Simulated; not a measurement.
## A relaxed cell of SiN2 against its rivals

Atoms and cell were relaxed at zero pressure (18.9 % in volume from the start). The relaxed cell:

```yaml
crystal:
  lattice:
    - [0.00000, 5.76934, 0.00000]
    - [4.12433, -2.88467, 0.00000]
    - [0.00000, 0.00000, -9.24390]
  atoms:
    - { symbol: Si, position: [0.68780, 0.37575, 0.82297] }
    - { symbol: Si, position: [0.31220, 0.62425, 0.32297] }
    - { symbol: Si, position: [0.68795, 0.37575, 0.17703] }
    - { symbol: Si, position: [0.31205, 0.62425, 0.67703] }
    - { symbol: N, position: [0.28418, 0.56836, 0.50000] }
    - { symbol: N, position: [0.71582, 0.43164, 0.00000] }
    - { symbol: N, position: [0.49993, 0.00000, 0.75000] }
    - { symbol: N, position: [0.50007, 0.00000, 0.25000] }
    - { symbol: N, position: [0.49989, 0.49997, 0.75002] }
    - { symbol: N, position: [0.50011, 0.50003, 0.25002] }
    - { symbol: N, position: [0.00009, 0.49997, 0.24998] }
    - { symbol: N, position: [0.99991, 0.50003, 0.74998] }
```

Space group Cmcm (No. 63); conventional cell a = 5.769 Å, b = 8.249 Å, c = 9.244 Å, α = 90.00°, β = 90.00°, γ = 90.00°.

Computed with plane-wave PAW DFT: r2SCAN, 500 eV cutoff, 5×5×3 Γ-centred mesh, fermi-dirac occupations of width 0.100 eV. Spin: none; no U, no spin-orbit coupling.

Q: What is its formation energy?

A: 0.387 eV an atom at 0 K against the elements' lowest computed crystals and the free molecules of gases, with no empirical correction.

Q: Is it stable against splitting into other phases?

A: Among the phases that we computed and relaxed alike, the lowest mixture with other formulas is 22 % N2 + 78 % Si3N4 (shares of atoms). The cell lies 1385 meV an atom above it, so it would gain by splitting into them.

The start was: a known structure type with other elements put in, at an estimated volume. An invented cell need not be a known compound.

Caveats: differences under 20 meV an atom lie within the error of meshes and cutoff; the relaxation keeps the start's symmetry, so a distorted cell may lie lower; a metal without spin among anions, where moments or a distortion may lower the energy; the k mesh is coarse if the cell is a metal.

The run behind this (12 atoms in its input) needed 7.2 min of wall time on 2 threads of Arm Neoverse V1. Command: `dft run input.yaml --threads 2 --pin off --max-ram 3584MiB --backend cpu --events-out ev --progress --plain --runs-dir out`. The host was shared with other jobs. The program was a development build.
